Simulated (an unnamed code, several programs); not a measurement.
An ordered 4-atom cell of LiTlTe2 on the zincblende lattice (R3m), relaxed with r2SCAN in the unnamed code (plane waves, PAW): space group R3m (No. 160), trigonal; conventional cell a = 4.611 Å, c = 22.272 Å, 34.17 Å³ an atom. Li has 4 Te at 2.70–2.89 Å; Tl has 4 Te at 2.76–2.97 Å; Te has 3 Li at 2.70 Å and 1 Tl at 2.76 Å; Te has 1 Li at 2.89 Å and 3 Tl at 2.97 Å. The cell was then scaled with its shape and fractional coordinates held, which makes it stiffer than a relaxed compression. All values are calculated for a non-magnetic cell, which may be hypothetical.

| V (Å³/atom) | E (meV/atom) |
| --- | --- |
| 32.121 | 12.86 |
| 34.171 | 0.00 |
| 35.197 | 2.69 |
| 36.222 | 10.17 |

**Question.** Pass a cubic E = c₀ + c₁u + c₂u² + c₃u³, with u = V − 34.428 Å³, through these points.

**Answer.** c₀ = 0.17, c₁ = +1.347, c₂ = 2.624, c₃ = -0.1492 (meV and Å³).

**Question.** Where is the minimum, and what bulk modulus follows?

**Answer.** dE/du = 0 at u = -0.251, so V₀ = 34.18 Å³. B = V₀ d²E/dV² = 34.18 × (2c₂ + 6c₃u) = 34.18 × 5.473 = 187 meV/Å³, and 1 meV/Å³ is 0.16022 GPa: 30 GPa. A third-order Birch-Murnaghan fit to all five points gives 34.17 Å³ and 30 GPa.

**Question.** Predict the energy and the pressure at the withheld volume, 33.146 Å³.

**Answer.** With u = -1.282: E ≈ 3.07 meV and P = −dE/dV ≈ +0.98 GPa. The run gives 3.03 meV and, from its stress, +0.97 GPa.

Time and hardware: 5 of the runs behind this (r2SCAN single point; inputs of 4 atoms) took 11 to 14 s of wall time each (median 12 s), on 2 threads of Arm Neoverse V2. Launch command: `dft run input.yaml --threads 2 --pin off --max-ram 2764MiB --backend cpu --events-out ev --progress --plain --runs-dir out`. The hosts were shared, and the unnamed code was a development build.
